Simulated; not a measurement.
input.yaml

```yaml
crystal:
  lattice:
    - [2.6942616035, 0.0, 0.0]
    - [0.0, 2.6942616035, 0.0]
    - [0.0, 0.0, 2.6942616035]
  atoms:
    - { symbol: Au, position: [0.0, 0.0, 0.0] }
hamiltonian:
  xc: pbesol
  pseudopotentials:
    kind: paw
    paw:
      Au: "pseudopotentials/Au.paw"
basis:
  ecutwfc: 420
  fft_grid_basis: typed
kpoints:
  mp_grid: { grid: [19, 19, 19], shift: [0, 0, 0] }
magnetization:
  spin_polarized: false
scf:
  occupations: { method: fermi_dirac, width: 0.1 }
```

Output

```
Warning: the record states the generating functional pbe (its physics header spells it `PBE`), which answers neither for hamiltonian.xc's functional nor for the pbesol family's — results may be inconsistent (PPs are generated against a specific XC)
Engine: dft, aarch64-unknown-linux-gnu
Pseudopotentials: kind: paw
Pseudopotential: Au, paw, valence charge 19, recommended cutoff 420 eV (normal) 
Functional definition: PBEsol
  exchange = pbesol_x
  correlation = pbesol_c
Crystal: 1 atoms, lattice volume = 19.558 Å³
Basis set: ecut = 420 eV, 389 PW (Γ)
Bands: 14, of which v1, the nominal top of the filled ones, is band 10 counted from 1 (9 counted from 0)
Symmetry: 48 space group operations
Space group: Pm-3m (ITA 221), of the structure as read, at distance tolerance 2.7e-5 Å
k-points: 220 of 6859
Non-local potential: Au, projectors of the file, l = 0: 3, l = 1: 2, l = 2: 2, l = 3: 1
PAW form: soft (Blöchl's): semilocal exchange-correlation on the pseudo side does not see the compensation charge
PAW frozen core: Au, regenerated for the run's functional, and the local potential with it (the file was generated under x = pbe(κ = 0.804, μ = 0.2195149727645171), c = pbe(β = 0.06672455060314922))
PAW one-centre angular grid: Au, 590 points (default); XC on 64 Gauss nodes
Initial density: superposition of atomic densities (neutral atoms: chi_scale 0, normalization atom), corrected by the library's trained network
Initial wavefunctions: pseudopotential atomic-orbital guess
Functional: x = pbesol(κ = 0.804, μ = 0.12345679012345678), c = pbesol(β = 0.046)
SCF iter   1: F=—  HF=-13006.832567 eV  |F-HF|=—  |Δ(HF+E_count)|=         —  Δρ=3.06e-3  dr2=2.06e-3  ethr=1.77e-3  ⟨swp⟩=5.0  Hψ=15851  notcnv=0
SCF iter   2: F=—  HF=-13006.832642 eV  |F-HF|=—  |Δ(HF+E_count)|=   7.43e-5  Δρ=1.51e-3  dr2=4.89e-4  ethr=1.08e-5  ⟨swp⟩=2.4  Hψ=5830  notcnv=0
SCF iter   3: F=—  HF=-13006.832592 eV  |F-HF|=—  |Δ(HF+E_count)|=   4.99e-5  Δρ=2.73e-4  dr2=1.09e-5  ethr=2.57e-6  ⟨swp⟩=2.1  Hψ=4058  notcnv=0
SCF iter   4: F=—  HF=-13006.832593 eV  |F-HF|=—  |Δ(HF+E_count)|=   1.63e-6  Δρ=6.06e-5  dr2=6.33e-7  ethr=5.72e-8  ⟨swp⟩=2.5  Hψ=5025  notcnv=0
iter 5 did not close the SCF: its close was put off for the readings that it lacked (scf_convergence_deferred on its scf_iter line)
SCF iter   5: F=-13006.832593 eV  HF=-13006.832593 eV  |F-HF|=8.81e-9  |Δ(HF+E_count)|=   1.06e-7  Δρ=9.00e-6  dr2=1.48e-8  ethr=3.33e-9  ⟨swp⟩=2.3  Hψ=4488  notcnv=0
SCF iter   6: F=-13006.832593 eV  HF=-13006.832593 eV  |F-HF|=2.55e-11  |Δ(HF+E_count)|=   1.95e-9  Δρ=4.90e-7  dr2=4.90e-11  ethr=7.78e-11  ⟨swp⟩=1.0  Hψ=9145  notcnv=0
SCF 1 converged in 6 iterations: F = -13006.832593 eV  dr2 = 4.90e-11
SCF converged after 6 iterations
Free energy (F): -13006.832593 eV
Harris-Foulkes:  -13006.832593 eV  (|F-HF|=2.55e-11)
Internal energy: -13006.819941 eV  (E = F + TS)
E sigma→0 (E₀):  -13006.826267 eV
Entropy (-TS):   -0.012653 eV (-12.653 meV/atom)
Fermi energy:    16.547636 eV
--- Per-component energies (eV) ---
  E_band       = -272.009202
  E_kinetic    = 604.887160
  E_local      = -2004.065704  (includes V_loc(G=0)·N_el)
  E_nonlocal   = 77.141989
  E_hartree    = 844.069285
  E_xc         = -226.344674
  E_vxc        = -274.280400  (∫ρ·V_xc dr)
  E_paw        = -9565.697086  (= ΣΔE_a)
  E_vpaw       = -363.832569  (= ΣTr[D̂ρ^β])
  E_aug_tail   = 0.001364  (compensation charges beyond the density's cutoff)
  E_ewald      = -2737.121754
  E_core_change = 0.309479  (= ΣΔE_core)
  E_smearing   = -0.012653  (= −TS)
  E_closure    = 0.000000  (closes the sum)
  Σ components = -13006.832593   (vs F -13006.832593, Δ=0.00e0)
```

Time and hardware: the run behind this took 1.6 s on 2 threads (processor not recorded). The program was a development build.
